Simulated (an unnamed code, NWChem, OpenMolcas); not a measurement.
**A small benchmark: dipole moment**

8 molecules of light elements (H to F); the dipole moment in D, computed less measured. Shapes, held fixed at every level: PBE0-D4/def2-TZVP. No vibrational averaging. Dipoles are compared by magnitude; molecules under 1 D, whose direction can flip, are left out. Programs: unnamed code, NWChem 7.3.0, OpenMolcas 26.06. A level may come from different programs for different species; with the same settings they agree closely. Measured values: NIST CCCBDB.

Levels: A = r2SCAN-D4/def2-TZVPP; B = B3LYP/6-31G* (Cartesian functions); C = B3LYP-D4/def2-TZVPP; D = wB97M-V/def2-TZVPP.

```tsv
molecule	measured	A	B	C	D
HF (hydrogen fluoride)	1.82	+0.02	+0.02	+0.03	+0.02
CH2N2 (cyanamide)	4.32	+0.39	+0.21	+0.32	+0.30
C2H2F2 (vinylidene fluoride)	1.38	-0.34	-0.43	-0.21	-0.24
CH4O (methanol)	1.70	-0.10	-0.03	-0.06	-0.06
C2H3F3 (1,1,1-trifluoroethane)	2.32	-0.09	-0.31	-0.03	-0.04
C2H5F (SMILES CCF)	1.96	-0.13	-0.26	-0.09	-0.09
C3H3NO (oxazole)	1.50	+0.07	+0.05	+0.06	+0.07
C3H6O (acetone)	2.88	+0.09	-0.09	+0.11	+0.11
```

(1) Sum up the errors.

Answers

(1) 
| level | kind | mean error | mean absolute error | worst case |
| --- | --- | --- | --- | --- |
| r2SCAN-D4/def2-TZVPP | meta-GGA | -0.011 | 0.154 | CH2N2 |
| B3LYP/6-31G* (Cartesian functions) | global hybrid | -0.105 | 0.175 | C2H2F2 |
| B3LYP-D4/def2-TZVPP | global hybrid | +0.016 | 0.114 | CH2N2 |
| wB97M-V/def2-TZVPP | range-separated hybrid | +0.009 | 0.116 | CH2N2 |

On this set B3LYP-D4/def2-TZVPP has the smallest mean absolute error and B3LYP/6-31G* (Cartesian functions) the largest. No level errs clearly to one side. The smallest two are near a tie. The largest two are near a tie. The set is small.

The clearest effect comes from the basis set, not the functional. Going from B3LYP/6-31G* to B3LYP-D4/def2-TZVPP raises the dipole of every molecule except methanol, most strongly in 1,1,1-trifluoroethane and vinylidene fluoride, followed by acetone and fluoroethane; the dispersion term leaves the density essentially untouched. The small basis gives the compact, electron-rich fluorine too little flexibility, so the C–F bond polarity comes out too low. Hydrogen fluoride hardly responds, so the deficit isn't common to all bonds to fluorine. The smaller cyanamide error in 6-31G* is then probably a cancellation, not a better density.

With the larger basis, all three functionals still overshoot cyanamide and undershoot vinylidene fluoride. This suggests a shared source, such as the amino pyramidalisation in the common geometry for the former and missing diffuse functions for the latter. Their near-zero mean errors largely reflect these two opposing deviations, and the results don't support ranking the two hybrids in that basis.

Wall time of the runs: B3LYP-D4/def2-TZVPP single point in the unnamed code (8 runs, 2 to 10 atoms), 0.25 to 4.8 s each on 2 to 4 threads; r2SCAN-D4/def2-TZVPP single point in the unnamed code (8 runs, 2 to 10 atoms), 0.5 to 6 s each on 2 to 4 threads; wB97M-V/def2-TZVPP single point in the unnamed code (8 runs, 2 to 10 atoms), 0.55 to 13 s each on 2 to 4 threads; PBE0-D4/def2-TZVP vibrational analysis in the unnamed code (8 runs, 2 to 10 atoms), 1.2 s to 2.3 min each on 2 to 4 threads. They ran on various AMD EPYC, Arm Neoverse and Intel Xeon processors (where recorded). The times give a sense of scale, and aren't a controlled comparison. Some hosts were shared with other jobs. The unnamed code was a development build.
